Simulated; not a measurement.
Structure search: one GeI2 candidate

These are results of DFT PBE+D3(BJ), scalar-relativistic, plane waves, PAW, not measurements. Cutoff 420 eV, Gaussian smearing, Γ-centred meshes. The steps can't lower the symmetry of their start. No spin polarisation.

The cell of GeI2 is invented: sheets of the GeI2 type as a bilayer (elements of the layers in order: GeI2 (GeI2 type), GeI2 (GeI2 type)). A sheet's type names the database crystal that the layer was cut from. Its size is a rough estimate.

This is a two-dimensional sheet: the third axis spans vacuum and isn't periodic.

```
Ge I
1.0
     4.13000    0.00000    0.00000
    -2.06500    3.57668    0.00000
     0.00000    0.00000   25.00000
Ge I
2 4
Cartesian
  0.0000 0.0000 9.0925
  0.0000 0.0000 15.9075
  2.0650 1.1922 10.7900
  0.0000 2.3845 7.3950
  0.0000 2.3845 14.2100
  2.0650 1.1922 17.6050
```

Formation energies are uncorrected and refer to the elements' standard structures at the same level.

Question: What does it relax into?

Answer: The symmetry stays p-3m1 (No. 72). The area per atom grows by 4.2 %, from 2.5 to 2.6 Å². The shortest distance goes from 2.93 Å (Ge–I) to 3.00 Å (Ge–I). The program sets the height of the box itself, so the height of the cell differs between start and end. In-plane cell: a = 4.216 Å, b = 4.216 Å, γ = 120.0°, thickness 10.38 Å between the outermost nuclei. Ge at height 1.76 Å has 6 I at 3.00 Å; I at height 3.52 Å has 3 Ge at 3.00 Å; I at height 0.00 Å has 3 Ge at 3.00 Å.

```cif
data_structure
_symmetry_space_group_name_H-M 'P 1'
_symmetry_Int_Tables_number 1
_cell_length_a 4.2163
_cell_length_b 4.2163
_cell_length_c 44.2200
_cell_angle_alpha 90.000
_cell_angle_beta 90.000
_cell_angle_gamma 120.000
_cell_volume 680.80
loop_
_atom_site_label
_atom_site_type_symbol
_atom_site_fract_x
_atom_site_fract_y
_atom_site_fract_z
_atom_site_occupancy
Ge1 Ge 0.00000 0.00000 0.20511 1
Ge2 Ge 0.00000 0.00000 0.36024 1
I1 I 0.66667 0.33333 0.24485 1
I2 I 0.33333 0.66667 0.16534 1
I3 I 0.33333 0.66667 0.32050 1
I4 I 0.66667 0.33333 0.40002 1
```

Question: How does it come out in energy, and is it a metal?

Answer: The formation energy is −0.307 eV/atom and the gap on the 6×6×1 mesh of the 6-atom cell is 2.06 eV.

A negative formation energy is needed for stability but isn't enough: competing phases decide.

The last run used Gaussian smearing of 0.02 eV. Spin–orbit coupling, which can matter for I, is left out. Kohn–Sham gaps at this level usually fall short of measured ones. The missing spin–orbit coupling can work the other way here. Symmetry constrained the relaxation, so the result can be a saddle point.

Wall time of the runs with 6 atoms in the input, where recorded: PBE+D3(BJ) single point, 38 s; PBE+D3(BJ) cell relaxation (2 runs), 3.5 to 4.7 min each. They ran on one thread of AMD EPYC (Zen 3). Launch command: `dft run input.yaml --threads 1 --pin off --max-ram 2560MiB --backend cpu --events-out ev --progress --plain --runs-dir out`. This isn't a like-for-like benchmark. The hosts were shared, so the times are rough. The program was a development build.
